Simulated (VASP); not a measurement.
A run of VASP 6.6.1:

The input INCAR:

```
PREC = Accurate
ENCUT = 520
EDIFF = 1E-7
ISMEAR = 0
SIGMA = 0.05
LREAL = F
LASPH = T
NELM = 150
ALGO = Normal
ISIF = 2
LWAVE = F
LCHARG = F
ISPIN = 2
MAGMOM = 4 0
LORBIT = 11
LMAXMIX = 6
LDAU = T
LDAUTYPE = 1
LDAUL = 3 -1
LDAUU = 6 0
LDAUJ = 0.7 0
LDAUPRINT = 1
GGA = CA
NBANDS = 24
```

KPOINTS

```
Automatic mesh
0
Gamma
  6 6 6
```

The input POSCAR:

```
HoS
1.0
    0.0000000000      2.7305000700      2.7305000700
    2.7305000700      0.0000000000      2.7305000700
    2.7305000700      2.7305000700      0.0000000000
Ho S
1 1
Direct
    0.5000000000      0.5000000000      0.5000000000
    0.0000000000      0.0000000000      0.0000000000
```

Potentials or basis: VASP PAW PBE potentials, release 64 (Ho, S).

Launch:

```bash
$ cat potpaw_PBE.64/Ho/POTCAR potpaw_PBE.64/S/POTCAR > POTCAR
$ mpirun -np 1 vasp_std > vasp.out
```

Hardware: 1 thread of Intel(R) Xeon(R) 6975P-C (Granite Rapids) (shared host).

**Question.** Estimate the wall time of this run.

**Answer.** Wall time 34 s on 1 thread of Intel(R) Xeon(R) 6975P-C (Granite Rapids) (shared host), peak memory 0.19 GiB. Counts: scf iterations 26, k points 16.
